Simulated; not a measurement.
Structure optimisation: gold, dhcp

These are results of DFT, BLYP, plane waves (420 eV) with PAW, scalar-relativistic, not measurements. (PAW data from PBE, frozen cores regenerated.)

k-point mesh 13×13×4, Fermi-Dirac smearing 0.1 eV, no spin polarisation. Cell and atoms relax.

Starting structure:

```xyz
4
Lattice="2.8837 0.0000 0.0000 -1.4419 2.4974 0.0000 0.0000 0.0000 9.4183" Properties=species:S:1:pos:R:3 pbc="T T T"
Au    0.0000    0.0000    0.0000
Au    0.0000    0.0000    4.7092
Au    0.0000    1.6649    2.3546
Au    1.4419    0.8325    7.0637
```

Q: The pressure at the start is 21.2 GPa. By how much does the volume change?

A: From 16.96 to 19.48 Å³ per atom, 14.9 %. The final cell has a = 2.982 Å, c = 10.117 Å (c/a = 3.392).

Q: How much energy does the relaxation gain?

A: 143.9 meV per atom.

Path of the relaxation (the plane waves are chosen anew near the end, which can shift the energy a little):

| step | E − E(final) (meV/atom) | V (Å³/atom) | P (GPa) | max force (eV/Å) |
| --- | --- | --- | --- | --- |
| 0 | 143.90 | 16.957 | 21.22 | 0.000 |
| 1 | 2.79 | 19.358 | 0.55 | 0.000 |
| 2 | 2.18 | 19.432 | 0.14 | 0.000 |
| 3 | 1.18 | 19.541 | -0.38 | 0.000 |
| 4 | 0.90 | 19.467 | 0.07 | 0.000 |
| 5 | 0.90 | 19.480 | 0.00 | 0.000 |
| 6 | 0.00 | 19.480 | -0.01 | 0.000 |

Cost: the BLYP relaxation behind this (4 atoms in its input) took 18 s of wall time on 2 threads of Arm Neoverse V2. Command: `dft run input.yaml --threads 2 --pin off --max-ram 5120MiB --backend cpu --events-out ev --progress --plain --runs-dir out`. The host was shared, and the program was a development build.
